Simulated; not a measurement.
## Relaxation: ScCu2

Input:

```yaml
crystal:
  lattice:
    - [3.798049, 0.0, 0.0]
    - [0.0, 3.798049, 0.0]
    - [0.0, 0.0, 5.957763]
  atoms:
    - { symbol: Sc, position: [0.0, 0.5, 0.709] }
    - { symbol: Sc, position: [0.5, 0.0, 0.291] }
    - { symbol: Cu, position: [0.0, 0.0, 0.0] }
    - { symbol: Cu, position: [0.5, 0.5, 0.0] }
    - { symbol: Cu, position: [0.0, 0.5, 0.303] }
    - { symbol: Cu, position: [0.5, 0.0, 0.697] }
  symmetry: { tolerance: 0.0003 }
kpoints:
  mp_grid: { grid: [5, 5, 3], shift: [0.5, 0.5, 0.5] }
magnetization:
  spin_polarized: false
scf:
  occupations: { method: fermi_dirac }
hamiltonian:
  pseudopotentials: { kind: paw }
  xc: pbe
basis:
  ecutwfc: 420
output:
  forces: true
  stress: true
  eigenvalues: true
relax:
  max_steps: 40
  cell: {}
```

Launch command:

```bash
dft run input.yaml --threads 1 --pin off --max-ram 2560MiB --backend cpu --events-out ev --progress --plain --runs-dir out
```

Origin of the cell: a known structure type with other elements, at an estimated volume, so it need not be a known compound.

The smearing width isn't typed, so it takes its default of 0.1 eV.

Output (shortened):

```
Pseudopotentials: kind: paw
Pseudopotential: Sc, paw, valence charge 11, recommended cutoff 420 eV (normal), Sc.paw
Pseudopotential: Cu, paw, valence charge 19, recommended cutoff 420 eV (normal), Cu.paw
Functional definition: PBE
  exchange = pbe_x(kappa = kappa, mu = beta*pi^2/3)
  correlation = pbe_c(beta = beta)
Crystal: 6 atoms, lattice volume = 85.942 Å³
Basis set: ecut = 420 eV, 1667 PW (Γ), exchange–correlation on 54×54×80 points (8 copies of the dense FFT grid, shifted against one another)
Bands: 59, of which v1, the nominal top of the filled ones, is band 49 counted from 1 (48 counted from 0)
Symmetry: 16 space group operations
Space group: P4/nmm (ITA 129), of the structure as read, at distance tolerance 1.3e-3 Å
k-points: 12 of 75
[… 4 lines left out …]
Initial density: superposition of atomic densities (neutral atoms: chi_scale 0, normalization atom), corrected by the library's trained network
Functional: x = pbe(κ = 0.804, μ = 0.219515), c = pbe(β = 0.066725)
SCF iter   1: F=—  HF=-30771.906006 eV  Δρ=4.63e-3  dr2=1.02e-1
SCF iter   2: F=—  HF=-30771.897352 eV  Δρ=3.09e-3  dr2=5.17e-2
SCF iter   3: F=—  HF=-30771.888415 eV  Δρ=1.37e-3  dr2=2.29e-3
SCF iter   4: F=—  HF=-30771.888075 eV  Δρ=6.26e-4  dr2=3.06e-4
SCF iter   5: F=—  HF=-30771.888015 eV  Δρ=1.68e-4  dr2=3.80e-5
SCF iter   6: F=—  HF=-30771.887944 eV  Δρ=5.54e-5  dr2=2.93e-6
SCF iter   7: F=—  HF=-30771.887944 eV  Δρ=4.76e-5  dr2=1.05e-6
SCF iter   8: F=—  HF=-30771.887944 eV  Δρ=3.24e-5  dr2=5.75e-7
SCF iter   9: F=-30771.887944 eV  HF=-30771.887944 eV  Δρ=1.14e-5  dr2=6.95e-8
relax step   1: F+E_penalty+E_count = -30771.887944 eV  Δ(F+E_penalty+E_count) = +0.000e0 eV  max|allowed force component| = 1.589e0 eV/Å  Δτ_max = 0.0000 Å  P = +16.857 GPa  Ω = 85.942 Å³  ( […]
relax step   2: F+E_penalty+E_count = -30773.031332 eV  Δ(F+E_penalty+E_count) = -1.143e0 eV  max|allowed force component| = 1.056e0 eV/Å  Δτ_max = 0.1492 Å  P = +2.654 GPa  Ω = 94.939 Å³  en […]
relax step   3: F+E_penalty+E_count = -30773.444797 eV  Δ(F+E_penalty+E_count) = -4.135e-1 eV  max|allowed force component| = 3.010e-1 eV/Å  Δτ_max = 0.1752 Å  P = -1.207 GPa  Ω = 97.553 Å³ […]
relax step   4: F+E_penalty+E_count = -30773.489709 eV  Δ(F+E_penalty+E_count) = -4.491e-2 eV  max|allowed force component| = 1.704e-1 eV/Å  Δτ_max = 0.0075 Å  P = -0.456 GPa  Ω = 96.544 Å³ […]
relax step   5: F+E_penalty+E_count = -30773.503205 eV  Δ(F+E_penalty+E_count) = -1.350e-2 eV  max|allowed force component| = 4.786e-3 eV/Å  Δτ_max = 0.0129 Å  P = -0.192 GPa  Ω = 96.088 Å³ […]
relax step   6: F+E_penalty+E_count = -30773.503375 eV  Δ(F+E_penalty+E_count) = -1.697e-4 eV  max|allowed force component| = 5.095e-3 eV/Å  Δτ_max = 0.0011 Å  P = +0.022 GPa  Ω = 95.904 Å³ […]
relax step   7: F+E_penalty+E_count = -30773.519103 eV  Δ(F+E_penalty+E_count) = -1.573e-2 eV  max|allowed force component| = 3.651e-3 eV/Å  Δτ_max = 0.0000 Å  P = +0.364 GPa  Ω = 95.904 Å³  stress off target by 9.32e-1 GPa […]
relax step   8: F+E_penalty+E_count = -30773.521138 eV  Δ(F+E_penalty+E_count) = -2.034e-3 eV  max|allowed force component| = 1.716e-3 eV/Å  Δτ_max = 0.0026 Å  P = +0.086 GPa  Ω = 96.140 Å³ […]
relax step   9: F+E_penalty+E_count = -30773.521227 eV  Δ(F+E_penalty+E_count) = -8.900e-5 eV  max|allowed force component| = 1.431e-3 eV/Å  Δτ_max = 0.0005 Å  P = -0.035 GPa  Ω = 96.249 Å³ […]
relax step  10: F+E_penalty+E_count = -30773.521361 eV  Δ(F+E_penalty+E_count) = -1.346e-4 eV  max|allowed force component| = 1.302e-3 eV/Å  Δτ_max = 0.0000 Å  P = -0.039 GPa  Ω = 96.249 Å³  stress off target by 4.07e-2 GPa […]
SCF 10 converged in 7 iterations: F = -30773.521361 eV  dr2 = 3.33e-12
basis re-selected at this cell: Δ(F+E_penalty+E_count) = -1.346e-4 eV, ΔP = -0.004 GPa vs the last step (what re-selecting the basis moved, of the pressure what is left beyond the Pulay corre […]
SCF converged after 7 iterations
Free energy (F): -30773.521361 eV
Harris-Foulkes:  -30773.521361 eV  (|F-HF|=1.46e-11)
Internal energy: -30773.393417 eV  (E = F + TS)
E sigma→0 (E₀):  -30773.457389 eV
Entropy (-TS):   -0.127944 eV (-21.324 meV/atom)
Fermi energy:    13.053568 eV
--- Per-component energies (eV) ---
  E_band       = -2001.087498
  E_kinetic    = 1720.313668
  E_local      = -22669.367541  (includes V_loc(G=0)·N_el)
  E_nonlocal   = 1707.678898
  E_hartree    = 9989.536094
  E_xc         = -568.049549
  E_vxc        = -722.026309  (∫ρ·V_xc dr)
  E_paw        = -8549.813049  (= ΣΔE_a)
  E_vpaw       = -2016.759723  (= ΣTr[D̂ρ^β])
  E_aug_tail   = 0.001230  (compensation charges beyond the density's cutoff)
  E_ewald      = -12403.693168
  E_smearing   = -0.127944  (= −TS)
  Σ components = -30773.521361   (vs F -30773.521361, Δ=0.00e0)
--- Forces (eV/Å), atoms counted from 1 ---
  atom   1  Sc     0.000000     0.000000     0.001302
  atom   2  Sc     0.000000     0.000000    -0.001302
  atom   3  Cu     0.000000     0.000000     0.000000
  atom   4  Cu     0.000000     0.000000    -0.000000
  atom   5  Cu     0.000000     0.000000    -0.000114
  atom   6  Cu     0.000000     0.000000     0.000114
  max |Σ_I F_I| component: 1.73e-18 eV/Å
--- Stress (GPa, compression-positive) ---
       -0.040699       0.000000       0.000000
        0.000000      -0.040699       0.000000
        0.000000       0.000000      -0.036138
  P = ⅓ Tr σ = -0.0392 GPa (-0.392 kbar)
--- Relaxed structure (8 steps of the walk, 8 accepted, 2 SCFs on fresh bases) ---
  F+E_penalty+E_count = -30773.521361 eV   max|allowed force component| = 1.302e-3 eV/Å   (the final SCF, on the basis selected at the relaxed cell)
  cell:  # Å, volume = 96.2495 Å³
    - [3.781521, 0.0, 0.0]
    - [0.0, 3.781521, 0.0]
    - [0.0, 0.0, 6.730779]
  atoms:
    - { symbol: Sc, position: [0.0, 0.5, 0.664761] }
    - { symbol: Sc, position: [0.5, 0.0, 0.335239] }
    - { symbol: Cu, position: [0.0, 0.0, 1.577e-18] }
    - { symbol: Cu, position: [0.5, 0.5, 1.577e-18] }
    - { symbol: Cu, position: [0.0, 0.5, 0.247133] }
    - { symbol: Cu, position: [0.5, 0.0, 0.752867] }
```

Caveats: no dispersion correction, so spacings can come out too large where layers or molecules are weakly bound; no moments, though an odd count or open d shells may carry them; the k mesh is coarse if the cell is a metal; the relaxation held the start's symmetry, so the end may be a saddle point.

It ran for 21 s of wall time on 1 CPU thread(s) of a shared host, from the program's own first density.
